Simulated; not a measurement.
Computed with an electronic-structure code, DFT PBE, scalar-relativistic, plane waves, PAW. Settings: cutoff 420 eV, Γ-centred meshes spaced at most about 0.3 Å⁻¹, and about 0.25 Å⁻¹ or finer for metals (2π included), Gaussian smearing. No spin polarisation.

Energies over the elements count from the elements' standard structures at the same level, with no fitted energy shifts.

All energies are static (0 K, no zero-point motion). Only the structures computed here compete, so a lower one can exist. The reference form of S is held partly by dispersion forces, which this level lacks.

A search for Zn2S gave 9 distinct relaxed structures. Coordination counts S atoms around Zn (those within 1.25 times the shortest such distance or 1.15 times the sum of covalent radii, 1.27 where that leaves under three). Cells relaxed within their symmetry can be saddle points.

Task: Which structure of Zn2S came out lowest?

Result: The one with space group C2 (No. 5), reached from: a relaxed cell, shaken at random and relaxed again. It has a = 5.320 Å, b = 5.261 Å, c = 12.846 Å, β = 96.8°, 19.8 Å³/atom, no gap on the mesh. Around Zn on its first site lie 4 S at 2.34–2.35 Å and 12 Zn at 3.74–3.99 Å; around Zn on its second site lie 6 Zn at 2.57–2.69 Å and 1 Zn at 2.85 Å; Zn on its third site has 2 S at 2.37–2.38 Å and 3 Zn at 2.67–2.69 Å; S on a site of symmetry 2 has 4 Zn at 2.34 Å; 1 more site not described. Its energy over the elements is −0.41 eV/atom. It lies below the elements, which doesn't yet make it stable against other compounds or structures. An observed structure of this formula, if there is one, may be missing.

Space group C2 (No. 5). a = 5.320 Å, b = 5.261 Å, c = 12.846 Å, α = 90.00°, β = 96.83°, γ = 90.00°
```csv
atom,site,symmetry,x,y,z
Zn,4c,1,0.7185,0.7019,0.8901
Zn,4c,1,0.2691,0.3959,0.5203
Zn,4c,1,0.8675,0.7202,0.3348
S,2a,2,0.0000,0.9520,0.0000
S,4c,1,0.0644,0.4513,0.2206
```

Task: How much higher is the P3_121 structure with 26.9 Å³/atom and coordination Zn 2 (reached from: anti-quartz type (P3_121))?

Result: 178 meV/atom. Its gap on the mesh is 1.33 eV.

Task: How much higher is the Fm-3m structure with 19.7 Å³/atom and coordination Zn 4 (reached from: random cell)?

Result: 0.55 eV/atom. It has the anti-fluorite type. It has no gap on its mesh.

Some structure types and database cells were kept out of the candidates from the start, so a known form may be missing.
